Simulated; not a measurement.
**Structure optimisation: nickel, A15**

Computed with DFT, r2SCAN, plane waves (500 eV) with PAW, scalar-relativistic. The PAW files were generated under PBE, with cores re-solved for the functional.

k-point mesh 6×6×6, Fermi-Dirac smearing 0.1 eV, no spin polarisation. Cell and atoms relax.

Starting structure:

```yaml
crystal:
  lattice:
    - [4.4398105893, 0.0, 0.0]
    - [0.0, 4.4398105893, 0.0]
    - [0.0, 0.0, 4.4398105893]
  atoms:
    - { symbol: Ni, position: [0.0, 0.0, 0.0] }
    - { symbol: Ni, position: [0.5, 0.5, 0.5] }
    - { symbol: Ni, position: [0.25, 0.0, 0.5] }
    - { symbol: Ni, position: [0.75, 0.0, 0.5] }
    - { symbol: Ni, position: [0.5, 0.25, 0.0] }
    - { symbol: Ni, position: [0.5, 0.75, 0.0] }
    - { symbol: Ni, position: [0.0, 0.5, 0.25] }
    - { symbol: Ni, position: [0.0, 0.5, 0.75] }
hamiltonian:
  xc: r2scan
  pseudopotentials:
    kind: paw
    paw:
      Ni: "pseudopotentials/Ni.paw"
basis:
  ecutwfc: 500
  fft_grid_basis: typed
kpoints:
  mp_grid: { grid: [6, 6, 6], shift: [0, 0, 0] }
magnetization:
  spin_polarized: false
scf:
  occupations: { method: fermi_dirac, width: 0.1 }
relax:
  max_steps: 60
  f_tol: 0.01
  cell: {}
```

Task: What cell does the relaxation end in?

Result: Pm-3n with a = 4.399 Å; 10.64 Å³ per atom against 10.94 at the start (-2.7 %).

Task: How much energy does the relaxation gain?

Result: 5.5 meV per atom.

Path of the relaxation (the plane waves are chosen anew near the end, which can shift the energy a little):

```tsv
step	E − E(final) (meV/atom)	V (Å³/atom)	P (GPa)	max force (eV/Å)
0	5.50	10.940	-5.69	0.000
1	0.98	10.775	-2.69	0.000
2	-0.35	10.632	0.15	0.000
3	-0.35	10.640	0.00	0.000
4	0.00	10.640	-0.04	0.000
```

Spin polarisation is off here; a magnetic state may lie lower.

Cost: the r2SCAN relaxation behind this (8 atoms in its input) took 99 s (wall time) on 2 threads (processor not recorded). The program was a development build.
